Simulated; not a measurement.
# Calculated ⁵⁷Fe Mössbauer parameters for FeSi2

Cell: an entry of the Crystallography Open Database (COD) whose atoms were relaxed with PBE, the cell held.

```
Fe Si
1.0
     2.68400    0.00000    0.00000
     0.00000    2.68400    0.00000
     0.00000    0.00000    5.12800
Fe Si
1 2
Direct
  0.00000 0.00000 0.00000
  0.50000 0.50000 0.27293
  0.50000 0.50000 0.72707
```

Atoms are numbered from 1 in the order listed; like atoms form one site, named after its first atom.

Method: Kohn–Sham DFT, r2SCAN, plane waves and PAW, scalar-relativistic, collinear spin, 500 eV cutoff, Γ-centred 17×17×9 k-points, Fermi–Dirac smearing 0.05 eV. Start moments as typed (μB): 3 on each Fe, none on the rest.

Isomer shifts (against α-Fe) follow from the electron density at the nucleus, δ = α(ρ − ρ₀), with α = -0.330 mm s⁻¹ a₀³ and ρ₀ = 14889.24 a₀⁻³ from a line fitted to 9 measured compounds at this level of theory (rms miss 0.08 mm/s). ΔE_Q = ½eQV_zz(1 + η²/3)^½ with Q = 0.160 b for the 14.4 keV state.

(1) Give the isomer shift and quadrupole splitting of each Fe site.

Results:

(1) 

| site | atoms | first shell | ρ − ρ₀ (a₀⁻³) | δ (mm/s) | ΔE_Q (mm/s) | η |
| --- | --- | --- | --- | --- | --- | --- |
| Fe | 1 | 8 Si at 2.36 Å, 4 Fe at 2.68 Å | -0.62 | 0.20 | -0.83 | 0.00 |



The largest force is 0.3 eV/Å, so the atoms aren't at the calculated equilibrium and relaxing them would move these values. The program didn't check the stability of this electronic state in full, so a lower one may lie near. The run finds no gap above 0.1 eV (a metal, or nearly one), so the gradients can move by 10 % or more with the k-mesh. With these PAW files V_zz is typically within 2 to 3 % of all-electron values, but misses above 10 % occur on Fe. The run lost most of its start moments on Fe; a state with other moments may lie lower. The magnetic order is the one that the run reached from its start moments, not necessarily the measured one (the real compound may not order at all).

The run behind this (3 atoms in its input) needed 17 s (wall time) on 4 threads of Intel Xeon 6975P-C (Granite Rapids), with a peak memory of 0.76 GiB. Command: `dft run input.yaml --threads 4 --pin off --max-ram 10240MiB --backend cpu --events-out ev --progress --plain --runs-dir out`. The host was shared with other jobs. The program was a development build.
